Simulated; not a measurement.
An input:

```yaml
crystal:
  lattice:
    - [-1.407423006, 1.407423006, 1.407423006]
    - [1.407423006, -1.407423006, 1.407423006]
    - [1.407423006, 1.407423006, -1.407423006]
  atoms:
    - { symbol: Cr, position: [0.0, 0.0, 0.0] }
hamiltonian:
  xc: pbesol
  pseudopotentials:
    kind: paw_fr
    paw:
      Cr: "pseudopotentials/Cr.paw"
basis:
  ecutwfc: 420
  fft_grid_basis: typed
kpoints:
  mp_grid: { grid: [16, 16, 16], shift: [0, 0, 0] }
magnetization:
  noncollinear: true
  spin_orbit: true
scf:
  occupations: { method: fermi_dirac, width: 0.1 }
```

and its output:

```
Warning: the record states the generating functional pbe (its physics header spells it `PBE`), which answers neither for hamiltonian.xc's functional nor for the pbesol family's — results may be inconsistent (PPs are generated against a specific XC)
Engine: dft, aarch64-unknown-linux-gnu
Pseudopotentials: kind: paw_fr
Pseudopotential: Cr, paw_fr, valence charge 14, recommended cutoff 420 eV (normal) 
Functional definition: PBEsol
  exchange = pbesol_x
  correlation = pbesol_c
non-collinear run that drives no moment, with spin-orbit: no starting moment large enough to seed its density (crystal.atoms[].spin), no starting occupations that ask for one, no magnetisation constraint and no magnetic field, so the semilocal B_xc is pinned to zero
Crystal: 1 atoms, lattice volume = 11.152 Å³
Basis set: ecut = 420 eV, 225 PW (Γ)
Bands: 22, of which v1, the nominal top of the filled ones, is band 14 counted from 1 (13 counted from 0)
Symmetry: 48 space group operations + 48 with time reversal
Magnetic group: BNS 229.141 (UNI 1643), of the structure as read, at distance tolerance 2.2e-5 Å
k-points: 145 of 4096
Projection manifold: j_resolved (fully-relativistic pseudo-atomic orbitals)
Non-local potential: Cr, projectors of the file, l = 0: 3, l = 1: 4, l = 2: 6, l = 3: 2
PAW form: soft (Blöchl's): semilocal exchange-correlation on the pseudo side does not see the compensation charge
PAW frozen core: Cr, regenerated for the run's functional, and the local potential with it (the file was generated under x = pbe(κ = 0.804, μ = 0.2195149727645171), c = pbe(β = 0.06672455060314922))
PAW one-centre angular grid: Cr, 590 points (default); XC on 64 Gauss nodes
Initial density: superposition of atomic densities (chi_scale 0.1, normalization cell)
Initial wavefunctions: pseudopotential atomic-orbital guess
Functional: x = pbesol(κ = 0.804, μ = 0.12345679012345678), c = pbesol(β = 0.046)
SCF iter   1: F=—  HF=-3351.140551 eV  |F-HF|=—  |Δ(HF+E_count)|=         —  Δρ=2.60e-1  dr2=6.01e0  dr2_m=0.00e0 (ungated)  ethr=3.10e-3  |M|=0.00e0 ∫|m|=0.00e0 μB  |m|>n=0.0e0 m-floor=0.0e0 τ_xc=0.0e0  β_m=0.30  ⟨swp⟩=6.0  Hψ=8118  notcnv=0
SCF iter   2: F=—  HF=-3349.404047 eV  |F-HF|=—  |Δ(HF+E_count)|=    1.74e0  Δρ=5.78e-2  dr2=2.56e-1  dr2_m=0.00e0 (ungated)  ethr=3.10e-3  |M|=0.00e0 ∫|m|=0.00e0 μB  |m|>n=0.0e0 m-floor=0.0e0 τ_xc=0.0e0  β_m=0.33  ⟨swp⟩=2.5  Hψ=3841  notcnv=0  defer=72
SCF iter   3: F=—  HF=-3349.336858 eV  |F-HF|=—  |Δ(HF+E_count)|=   6.72e-2  Δρ=2.75e-2  dr2=2.54e-2  dr2_m=0.00e0 (ungated)  ethr=1.83e-3  |M|=0.00e0 ∫|m|=0.00e0 μB  |m|>n=0.0e0 m-floor=0.0e0 τ_xc=0.0e0  β_m=0.58  ⟨swp⟩=2.1  Hψ=2494  notcnv=0  defer=68
SCF iter   4: F=—  HF=-3349.320765 eV  |F-HF|=—  |Δ(HF+E_count)|=   1.61e-2  Δρ=3.61e-3  dr2=1.05e-3  dr2_m=0.00e0 (ungated)  ethr=1.81e-4  |M|=0.00e0 ∫|m|=0.00e0 μB  |m|>n=0.0e0 m-floor=0.0e0 τ_xc=0.0e0  β_m=0.79  ⟨swp⟩=2.0  Hψ=3004  notcnv=0  defer=68
SCF iter   5: F=—  HF=-3349.320575 eV  |F-HF|=—  |Δ(HF+E_count)|=   1.90e-4  Δρ=1.89e-3  dr2=2.95e-4  dr2_m=0.00e0 (ungated)  ethr=7.52e-6  |M|=0.00e0 ∫|m|=0.00e0 μB  |m|>n=0.0e0 m-floor=0.0e0 τ_xc=0.0e0  β_m=0.86  ⟨swp⟩=2.0  Hψ=2515  notcnv=0  defer=68
SCF iter   6: F=—  HF=-3349.320504 eV  |F-HF|=—  |Δ(HF+E_count)|=   7.15e-5  Δρ=4.08e-4  dr2=1.32e-5  dr2_m=0.00e0 (ungated)  ethr=2.11e-6  |M|=0.00e0 ∫|m|=0.00e0 μB  |m|>n=0.0e0 m-floor=0.0e0 τ_xc=0.0e0  β_m=0.84  ⟨swp⟩=2.1  Hψ=1868  notcnv=0  defer=68
SCF iter   7: F=—  HF=-3349.320502 eV  |F-HF|=—  |Δ(HF+E_count)|=   2.10e-6  Δρ=3.86e-5  dr2=1.13e-7  dr2_m=0.00e0 (ungated)  ethr=9.40e-8  |M|=0.00e0 ∫|m|=0.00e0 μB  |m|>n=0.0e0 m-floor=0.0e0 τ_xc=0.0e0  β_m=0.92  ⟨swp⟩=2.5  Hψ=2213  notcnv=0  defer=68
SCF iter   8: F=-3349.320502 eV  HF=-3349.320502 eV  |F-HF|=2.63e-10  |Δ(HF+E_count)|=   1.59e-8  Δρ=2.86e-6  dr2=5.96e-10  dr2_m=0.00e0 (ungated)  ethr=7.14e-10  |M|=0.00e0 ∫|m|=0.00e0 μB  |m|>n=0.0e0 m-floor=0.0e0 τ_xc=0.0e0  ⟨swp⟩=2.0  Hψ=3195  notcnv=0
SCF 1 converged in 8 iterations: F = -3349.320502 eV  dr2 = 5.96e-10
SCF converged after 8 iterations
Magnetization: |M| = 0.0000 μB,  M = (+0.0000, +0.0000, +0.0000) μB
Absolute magnetization: 0.0000 μB (∫|m|)
  site 0: m = (+0.0000, +0.0000, +0.0000) μB, |m| = 0.0000 μB  (R = 1.01 Å)
Free energy (F): -3349.320502 eV
Harris-Foulkes:  -3349.320502 eV  (|F-HF|=2.63e-10)
Internal energy: -3349.298763 eV  (E = F + TS)
E sigma→0 (E₀):  -3349.309632 eV
Entropy (-TS):   -0.021738 eV (-21.738 meV/atom)
Fermi energy:    20.081109 eV
--- Per-component energies (eV) ---
  E_band       = -134.482408
  E_kinetic    = 344.465002
  E_local      = -1144.198173  (includes V_loc(G=0)·N_el)
  E_nonlocal   = 80.059053
  E_hartree    = 501.494789
  E_xc         = -139.651642
  E_vxc        = -178.970171  (∫ρ·V_xc dr)
  E_paw        = -1167.173863  (= ΣΔE_a)
  E_vpaw       = -238.826954  (= ΣTr[D̂ρ^β])
  E_aug_tail   = 0.000369  (compensation charges beyond the density's cutoff)
  E_ewald      = -1824.454973
  E_core_change = 0.160674  (= ΣΔE_core)
  E_smearing   = -0.021738  (= −TS)
  E_closure    = 0.000000  (closes the sum)
  Σ components = -3349.320502   (vs F -3349.320502, Δ=0.00e0)
```

A run of the calculation behind this took 1.5 s (wall time) on 4 threads (processor not recorded). The program was a development build.
